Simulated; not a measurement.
Energy ranking of Si3As2 structures

Theory: DFT PBE, scalar-relativistic, plane waves, PAW. All cells share a 420 eV cutoff and Γ-centred k meshes spaced at most about 0.3 Å⁻¹ (about 0.25 or finer for metals, 2π included). No spin polarisation.

Energies over the elements count from the elements' standard structures at the same level, with no fitted energy shifts.

All energies are static (0 K, no zero-point motion). Larger cells and other orderings weren't all tried, so the list isn't exhaustive. Weakly bound directions are ill-defined at this level, which has no dispersion term (Pmmm), and this can change margins and order among such cells. The reference form of As is held partly by dispersion forces, which this level lacks.

Invented guesses were relaxed alike, and ends that match in structure were merged. ΔE counts from the first row. Coordination counts As atoms around Si (those within 1.25 times the shortest such distance or 1.15 times the sum of covalent radii; a plus sign parts nearer from farther groups; the shortest distance is added where it is long for a bond; a slash parts the counts of unlike sites). The ends were matched against large subsets of the Crystallography Open Database and the Materials Project, so a missing match doesn't prove that a structure is unreported.

```
#                                        reached from              type and space group  atoms  Å³/atom                  coordination  ΔE (meV/atom)  gap on mesh (eV)  in databases
1  a relaxed cell, shaken at random and relaxed again                    R-3m (No. 166)      5     20.7                        Si 1/6              0              0.00      no match
2                                  Bi2Te3 type (R-3m)  anti-tetradymite, R-3m (No. 166)      5     17.7                        Si 3/6            128              0.00      no match
3                                 Mg2Sb3 type (P-3m1)                   P-3m1 (No. 164)      5     17.8           Si 3+1 from 2.7 Å/6            185              0.00      no match
4                                         random cell                     Pmmm (No. 47)      5     32.5             Si 2/8 from 4.1 Å            355              0.00      no match
5                                         random cell                     Cmmm (No. 65)      5     22.8                          Si 2            782              0.00      no match
6                                         random cell                   Pm-3m (No. 221)      5     22.1                          Si 2            979              0.00      no match
7                                         random cell                  P6/mmm (No. 191)      5     26.8  Si 6 from 2.7 Å/6 from 3.6 Å           1018              0.00      no match
```

The lowest: Space group R-3m (No. 166), trigonal, a = 3.850 Å, c = 24.160 Å. Around Si on a site of symmetry 3m lie 1 As at 2.35 Å and 3 Si at 2.37 Å; around Si on a site of symmetry -3m lie 6 As at 2.56 Å; around As lie 1 Si at 2.35 Å and 3 Si at 2.56 Å. Its energy over the elements is +0.10 eV/atom. A positive value: parting into the elements would lower its energy. An observed structure of this formula, if there is one, may be missing.

```xyz
5
Lattice="1.9251 1.1115 8.0533 -1.9251 1.1115 8.0533 0.0000 -2.2229 8.0533" Properties=species:S:1:pos:R:3 pbc="T T T"
Si    0.0000    0.0000   19.7241
Si    0.0000    0.0000    4.4357
Si    0.0000    0.0000    0.0000
As    0.0000    0.0000    6.7900
As    0.0000    0.0000   17.3699
```

The second: Space group R-3m (No. 166), trigonal, a = 3.683 Å, c = 22.544 Å. Si on a site of symmetry 3m is surrounded by 3 Si at 2.51 Å and 3 As at 2.65 Å; Si on a site of symmetry -3m has 6 As at 2.61 Å; As has 6 Si at 2.61–2.65 Å. Counting As atoms around Si, the first has Si 1/6 and the second has Si 3/6. The first and the second both hold Si–Si nets. Shaken at random and relaxed again, row 3 falls into row 1, 185 meV/atom lower, so it is a saddle point or a shallow minimum. Cells without such a test can be saddle points. Some structure types and database cells were kept out of the candidates from the start, so a known form may be missing.
